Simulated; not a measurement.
The calculation used DFT PBE, scalar-relativistic, plane waves, PAW. All cells share a 420 eV cutoff and Γ-centred k meshes spaced about 0.3 Å⁻¹ or finer (0.25 for metals, 2π included). No spin polarisation in the final relaxations.

All energies are static (0 K, no zero-point motion). All come from trial cells, and lower structures may exist.

Question: Which of these relaxed structures of Si6B is the lowest in energy?
1. Space group R-3m (No. 166), trigonal, a = 3.725 Å, c = 64.349 Å. Around Si on its first site lie 4 Si at 2.32–2.36 Å; Si on its second site is surrounded by 4 Si at 2.32–2.36 Å; Si on its third site has 3 B at 2.24 Å and 1 Si at 2.38 Å; B has 1 B at 1.69 Å and 3 Si at 2.24 Å; 3 more sites not described.
2. Space group P-4 (No. 81), tetragonal, a = 5.132 Å, c = 4.590 Å. Si on a site of symmetry 1 is surrounded by 1 B at 2.11 Å and 3 Si at 2.34–2.39 Å; Si on a site of symmetry -4 is surrounded by 4 Si at 2.39 Å; around Si on a second site of symmetry -4 lie 2 B at 2.29 Å and 4 Si at 2.38 Å; B is surrounded by 4 Si at 2.11 Å and 2 Si at 2.29 Å.
3. Space group R-3 (No. 148), trigonal, a = 9.766 Å, c = 9.074 Å. Si on its first site has 1 B at 2.06 Å and 3 Si at 2.36–2.41 Å; around Si on its second site lie 4 Si at 2.35–2.36 Å; B has 1 B at 1.76 Å and 3 Si at 2.06 Å.

Answer: 3. It has Si and B ordered on diamond sites, space group R-3 (No. 148); the next, 1, with Si and B ordered on diamond sites, space group R-3m (No. 166), lies 72 meV/atom higher. Counting Si atoms around B (those within 1.25 times the shortest such distance or 1.15 times the sum of covalent radii, 1.27 where that leaves under three), the lowest and the next both have B 3. The lowest holds Si–Si bonds in all directions (shortest 2.35 Å) and B–B pairs (shortest 1.76 Å); the next holds Si–Si nets (shortest 2.32 Å) and B–B pairs (shortest 1.69 Å). Even the lowest lies +0.13 eV/atom against the elements.

A magnetic state wasn't ruled out in cells without spin, among them P-4. With atoms moved at random, R-3 came back. Without a clear test, and held by symmetry: R-3m and P-4.

Some structure types and database cells were kept out of the candidates from the start, so a known form may be missing.

Timing: 6 of the runs behind this (PBE cell relaxation; inputs of 7 to 14 atoms) needed 14 s to 4.1 min of wall time each (median 34 s), on one thread of AMD EPYC 9R45 (Zen 5). Launch command: `dft run input.yaml --threads 1 --pin off --max-ram 2560MiB --backend cpu --events-out ev --progress --plain --runs-dir out`. The hosts were shared, and the program was a development build.
